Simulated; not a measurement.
# Structure relaxation of CoCl3

Method: DFT PBE, scalar-relativistic, plane waves, PAW. Cutoff 420 eV, Γ-centred k mesh, Gaussian smearing, collinear spin, first started from parallel moments.

The start puts CoCl3 on the BiF3 (D0_3) structure type (Fm-3m, No. 225), with Co in place of Bi, Cl in place of F, at a guessed volume.

```xyz
4
Lattice="0.0000 3.6867 3.6867 3.6867 0.0000 3.6867 3.6867 3.6867 0.0000" Properties=species:S:1:pos:R:3 pbc="T T T"
Co    0.0000    0.0000    0.0000
Cl    3.6867    3.6867    3.6867
Cl    1.8434    1.8434    1.8434
Cl    5.5301    5.5301    5.5301
```

Cell and atoms relax at zero pressure; the relaxation can't lower the symmetry of the start. After a coarse first stage the cell is made exact in the group found at 0.06 Å.

Energies over the elements count from the elements' standard structures at the same level (Cl₂ as a molecule), with no empirical corrections.

**Question.** What does it relax into?

**Answer.** It keeps Fm-3m (No. 225). The result has the BiF3 (D0_3) structure. Conventional cell: a = 6.727 Å. Around Co lie 8 Cl at 2.91 Å and 6 Cl at 3.36 Å; Cl on Wyckoff site b (1 atom of the primitive cell) has 8 Cl at 2.91 Å and 6 Co at 3.36 Å; Cl on Wyckoff site c (2 atoms of the primitive cell) has 4 Cl at 2.91 Å, 4 Co at 2.91 Å and 6 Cl at 3.36 Å.

```
Co Cl
1.0
     0.00000    3.36344    3.36344
     3.36344    0.00000    3.36344
     3.36344    3.36344    0.00000
Co Cl
1 3
Cartesian
  0.0000 0.0000 0.0000
  3.3634 3.3634 3.3634
  1.6817 1.6817 1.6817
  5.0452 5.0452 5.0452
```

**Question.** What are its volume, energy, gap and moment?

**Answer.** The volume per atom is 19.02 Å³, the density is 3.61 g/cm³ and the energy over the elements is 0.49 eV/atom. The gap on the 12×12×12 mesh is 0 eV (a metal). The net moment per atom is 0.99 μB and the largest site moment is 2.57 μB.

The final run used a 12×12×12 mesh on its 4-atom cell and 0.10 eV smearing. For metals, differences of a few meV/atom aren't resolved. Symmetry constrained the relaxation, so the result can be a saddle point.

Cost: 3 runs of about 0.9 core-minutes in all, on Intel Xeon Platinum 8581C (Emerald Rapids) (shared hosts).